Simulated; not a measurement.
# Cu₄AsP₈: reading a single point

```
CELL_PARAMETERS angstrom
6.13073 -0.00219 0.00237
-0.00181 5.07642 -0.00044
3.06765 -0.00174 7.32380
ATOMIC_POSITIONS crystal
P 0.78336 0.14239 0.63211
P 0.68281 0.64758 0.90206
P 0.14532 0.87897 0.39492
P 0.30766 0.41013 0.08958
Cu 0.73835 0.42331 0.39633
Cu 0.78024 0.97677 0.07195
Cu 0.21359 0.56614 0.62381
Cu 0.16537 0.07688 0.92690
P 0.55784 0.80197 0.65939
P 0.97034 0.28257 0.79840
P 0.44690 0.25689 0.31991
P 0.06071 0.77435 0.17021
As 0.44386 0.63458 0.23127
```

Method: LDA, no spin polarisation; PAW, plane waves to 420 eV, 3×4×3 (shifted by 0, 0, 0.5 steps) mesh, fermi-dirac occupations (width 0.1 eV), atoms fixed.

Forces: The largest is on As13: 8.28 eV/Å, components (5.57, 5.90, 1.65). It makes 160° with the line to a nearest neighbour, P4 at 2.00 Å, pointing away from it.
Stress: The pressure is 1.7 GPa (compression positive), so with the atoms held at these fractions the cell would first expand; the forces are large, so a full relaxation may end otherwise. The principal stresses -1.1, 2.5, 3.6 GPa differ, so its shape would change too.
Electronic structure: It is a metal, with about 4.5 states/eV a cell as the mean within 0.25 eV of the Fermi level, mostly P p (60 %) and P s (12 %).
Formation energy: 0.57 eV an atom against the elements' usual phases (free molecules for gases, crystals otherwise, with no correction for O₂ or N₂), so at this geometry it isn't bound against them. Relaxing would lower it.

Origin: a cell with a point defect, so it need not be a known compound. Caveats: many states at the Fermi level without spin polarisation, so a magnetic state may lie lower; the k mesh is coarse if the cell is a metal; atoms or cell far from equilibrium.

Timing: the run behind this (13 atoms in its input) took 53 s of wall time on 2 threads (processor not recorded). The program was a development build.
